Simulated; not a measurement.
Computed with DFT PBE, scalar-relativistic, plane waves, PAW. Settings: cutoff 420 eV, Γ-centred meshes spaced at most about 0.3 Å⁻¹, and about 0.25 Å⁻¹ or finer for metals (2π included), Gaussian smearing. No spin polarisation.

Each guess is relaxed in cell and atoms at zero pressure, on a coarse mesh first where it starts far from rest and then on a converged one. The steps can't lower the symmetry of the start, but it can rise. Energies are static (0 K, no zero-point motion).

Two unrelaxed guesses for SiSn4:

A.

```
Si Sn
1.0
    -3.11963    3.11963    3.11963
     3.11963   -3.11963    3.11963
     3.11963    3.11963   -3.11963
Si Sn
1 4
Direct
  0.00000 0.00000 0.00000
  0.50000 0.50000 0.50000
  0.50000 0.00000 0.00000
  0.00000 0.00000 0.50000
  0.00000 0.50000 0.00000
```

B.

```
Si Sn
1.0
     1.65184    0.95369   13.48722
    -1.65184    0.95369   13.48722
     0.00000   -1.90738   13.48722
Si Sn
1 4
Direct
  0.50000 0.50000 0.50000
  0.10000 0.10000 0.10000
  0.90000 0.90000 0.90000
  0.30000 0.30000 0.30000
  0.70000 0.70000 0.70000
```

Question: Do they relax into the same structure? If not, which is lower?

Answer: No. B ends lower, by 40 meV/atom. A: Im-3m at 24.3 Å³/atom → Im-3m at 28.8 Å³/atom; B: R-3m at 25.5 Å³/atom → R-3m at 25.9 Å³/atom. Counting Sn atoms around Si (those within 1.25 times the shortest such distance or 1.15 times the sum of covalent radii; the shortest distance is added where it is long for a bond), the end of A has Si 8 and the end of B has Si 6 from 3.0 Å. End of A. Conventional cell: a = 6.601 Å. Si is surrounded by 8 Sn at 2.86 Å; Sn has 2 Si at 2.86 Å and 6 Sn at 3.30 Å. End of B. Conventional cell: a = 3.368 Å, c = 39.632 Å. Si is surrounded by 6 Sn at 2.96 Å and 6 Si at 3.37 Å; around Sn on its first site lie 3 Si at 2.96 Å and 9 Sn at 3.37–3.55 Å; Sn on its second site is surrounded by 12 Sn at 3.37–3.55 Å.

Ends held by symmetry can be saddle points. Neither end is the lowest form computed: that has space group I4/mmm (No. 139) and lies 65 meV/atom below the better end. Even the lowest of the cells shown lies +0.25 eV/atom against the elements. Some structure types and database cells were kept out of the candidates from the start, so a known form may be missing.
